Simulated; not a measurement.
Elements on the sites of an ideal hcp lattice, at a guessed lattice constant:

```yaml
crystal:
  lattice:
    - [4.60528, 2.65886, 0.00000]
    - [0.00000, 5.31772, 4.91230]
    - [4.60528, -2.65886, 4.91230]
  atoms:
    - { symbol: Si, position: [0.04167, 0.95833, 0.29167] }
    - { symbol: Si, position: [0.54167, 0.79167, 0.45833] }
    - { symbol: Si, position: [0.95833, 0.70833, 0.04167] }
    - { symbol: Si, position: [0.95833, 0.04167, 0.70833] }
    - { symbol: Si, position: [0.45833, 0.87500, 0.87500] }
    - { symbol: Si, position: [0.45833, 0.20833, 0.54167] }
    - { symbol: Sc, position: [0.04167, 0.29167, 0.95833] }
    - { symbol: Sc, position: [0.04167, 0.62500, 0.62500] }
    - { symbol: Sc, position: [0.54167, 0.45833, 0.79167] }
    - { symbol: Sc, position: [0.54167, 0.12500, 0.12500] }
    - { symbol: Sc, position: [0.95833, 0.37500, 0.37500] }
    - { symbol: Sc, position: [0.45833, 0.54167, 0.20833] }
```

Cell and atoms were relaxed without symmetry on coarser meshes and computed once more. These are results of DFT r2SCAN, scalar-relativistic, plane waves, PAW, not measurements.

Settings: cutoff 500 eV, Γ-centred mesh 6×7×5 on the computed 12-atom cell, Gaussian smearing of 0.10 eV; no spin polarisation.

The relaxation ran on 3×2×2 (shifted) and then 4×4×3 k points with a smearing of 0.1 eV, from sites shaken by 0.02 Å.

**Question.** What does the relaxation give?

**Answer.** A volume of 19.72 Å³/atom and no gap on the mesh. The atoms leave their sites by 1.17 Å (root mean square) and 1.44 Å at most, and the cell stretches by up to 47.5 % at fixed volume, so the lattice hasn't survived.

```yaml
crystal:
  lattice:
    - [6.86697, 2.89320, -0.74376]
    - [0.22529, 4.00442, 3.31862]
    - [5.80710, -2.43776, 4.00778]
  atoms:
    - { symbol: Si, position: [0.95071, 0.78572, 0.34559] }
    - { symbol: Si, position: [0.33976, 0.83585, 0.49158] }
    - { symbol: Si, position: [0.11395, 0.58539, 0.00975] }
    - { symbol: Si, position: [0.81260, 0.25035, 0.81288] }
    - { symbol: Si, position: [0.51458, 0.06305, 0.93586] }
    - { symbol: Si, position: [0.34882, 0.34878, 0.49520] }
    - { symbol: Sc, position: [0.17571, 0.08043, 0.87105] }
    - { symbol: Sc, position: [0.95061, 0.70719, 0.71845] }
    - { symbol: Sc, position: [0.57041, 0.50690, 0.64059] }
    - { symbol: Sc, position: [0.68712, 0.99359, 0.19607] }
    - { symbol: Sc, position: [0.10788, 0.21946, 0.35752] }
    - { symbol: Sc, position: [0.41249, 0.61797, 0.13160] }
```

Cost: 2 runs of about 47 core-minutes in all (earlier runs that led there not counted), on Arm Neoverse V1 (shared hosts).